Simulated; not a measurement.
Relaxing an invented MgSe structure

The calculation used DFT PBE, scalar-relativistic, plane waves, PAW. Cutoff 420 eV, Gaussian smearing, Γ-centred meshes. Cell and atoms relax first on a coarse mesh and then on a converged one. In between, the cell is made exact in the group found at 0.06 Å. The steps can't lower the symmetry of their start. No spin polarisation.

Recipe of this trial structure of MgSe: 4-connected net, two elements alternating (P4_2/mnm, No. 136). The dimensions are guesses.

```cif
data_structure
_symmetry_space_group_name_H-M 'P 1'
_symmetry_Int_Tables_number 1
_cell_length_a 7.0423
_cell_length_b 7.0423
_cell_length_c 4.1593
_cell_angle_alpha 90.000
_cell_angle_beta 90.000
_cell_angle_gamma 90.000
_cell_volume 206.28
loop_
_atom_site_label
_atom_site_type_symbol
_atom_site_fract_x
_atom_site_fract_y
_atom_site_fract_z
_atom_site_occupancy
Mg1 Mg 0.68236 0.68236 0.00000 1
Mg2 Mg 0.81764 0.18236 0.50000 1
Mg3 Mg 0.31764 0.31764 0.00000 1
Mg4 Mg 0.18236 0.81764 0.50000 1
Se1 Se 0.81764 0.81764 0.50000 1
Se2 Se 0.68236 0.31764 0.00000 1
Se3 Se 0.18236 0.18236 0.50000 1
Se4 Se 0.31764 0.68236 0.00000 1
```

The zero of energy is the elements' standard structures at the same level; no fitted shifts are applied.

Q: Which structure results?

A: The symmetry stays P4_2/mnm (No. 136). The volume per atom grows by 9.0 %, from 25.8 to 28.1 Å³. The shortest distance goes from 2.48 Å (Mg–Se) to 2.58 Å (Mg–Se). The energy falls by about 0.04 eV/atom (the start's value is from the coarse mesh). Conventional cell: a = 7.235 Å, c = 4.296 Å. Mg has 4 Se at 2.58–2.61 Å; Se is surrounded by 4 Mg at 2.58–2.61 Å.

```
Mg Se
1.0
     7.23491    0.00000    0.00000
     0.00000    7.23491    0.00000
     0.00000    0.00000    4.29585
Mg Se
4 4
Direct
  0.67219 0.67219 0.00000
  0.82781 0.17219 0.50000
  0.32781 0.32781 0.00000
  0.17219 0.82781 0.50000
  0.81152 0.81152 0.50000
  0.68848 0.31152 0.00000
  0.18848 0.18848 0.50000
  0.31152 0.68848 0.00000
```

Q: How does it come out in energy, and is it a metal?

A:

| Quantity | Value |
| --- | --- |
| Energy over the elements | −1.237 eV/atom |
| Gap on the 4×4×6 mesh of the 8-atom cell | 2.55 eV |

Whether it is stable depends on the other phases of the system, which aren't compared here.

The last run used Gaussian smearing of 0.02 eV. Kohn–Sham gaps at this level usually fall short of measured ones. The reference form of Se is held partly by dispersion forces, which this level lacks. A later test with randomly moved atoms came back to the same energy, though modes that don't fit the test's cell weren't probed.

Wall-clock times with 8 atoms in the input, where recorded: PBE single point, 10 s; PBE cell relaxation (2 runs), 65 to 72 s each. They ran on one thread of Arm Neoverse V2. Launch command: `dft run input.yaml --threads 1 --pin off --max-ram 2560MiB --backend cpu --events-out ev --progress --plain --runs-dir out`. Each time covers all that its run computed. The hosts were shared with other jobs. The program was a development build.
